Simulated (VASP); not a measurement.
From VASP inputs to the unnamed code: BeS (distorted rocksalt)

INCAR

```
PREC = Accurate
NBANDS = 11
LCHARG = .FALSE.
ENCUT = 520
LWAVE = .FALSE.
SIGMA = 0.02
NSW = 0
ISIF = 2
LASPH = .TRUE.
GGA = PS
LREAL = .FALSE.
IBRION = -1
NELM = 120
EDIFF = 1E-7
ISMEAR = -1
```

KPOINTS

```
KPOINTS created by Atomic Simulation Environment
0
Gamma
8 8 8
0 0 0
```

POSCAR

```
Be S
 1.0000000000000000
    -0.0566000000000000    2.3342000000000001    2.3683999999999998
     2.2223000000000002    0.0073000000000000    2.3045000000000000
     2.2277999999999998    2.2757000000000001    0.0019000000000000
 Be  S
   1   1
Cartesian
  0.0346440700000000  2.3266030899999999  2.4081411099999999
  2.1847877300000000  2.3449955800000000  2.4632126999999997
```

VASP ran with the recommended PBE PAW datasets (8 valence electrons in the cell).

Task: Write an unnamed-code input for this cell and level of theory.

Result: 

```yaml
crystal:
  lattice:
    - [-0.0566, 2.3342, 2.3684]
    - [2.2223, 0.0073, 2.3045]
    - [2.2278, 2.2757, 0.0019]
  atoms:
    - { symbol: Be, position: [0.9869, 0.0307, 0.01] }
    - { symbol: S, position: [0.5365, 0.5171, 0.4785] }
kpoints:
  mp_grid: { grid: [8, 8, 8] }
hamiltonian:
  xc: pbesol
scf:
  occupations: { method: fermi_dirac, width: 0.02 }
  n_extra_bands: 4
output:
  forces: true
  stress: true
  eigenvalues: true
```

Other inputs would serve too.

```tsv
	VASP	unnamed code
gap between bands v and c on the k mesh	0.61 eV	0.59 eV
least direct gap on the k mesh	3.84 eV	3.82 eV
pressure	1.2 GPa	1.1 GPa
largest force	0.19 eV/Å	0.20 eV/Å
```

The two codes use different PAW datasets and cutoffs. VASP's cell holds 8 valence electrons and the unnamed code's 8. The unnamed code's stress includes a Pulay correction; VASP's doesn't.
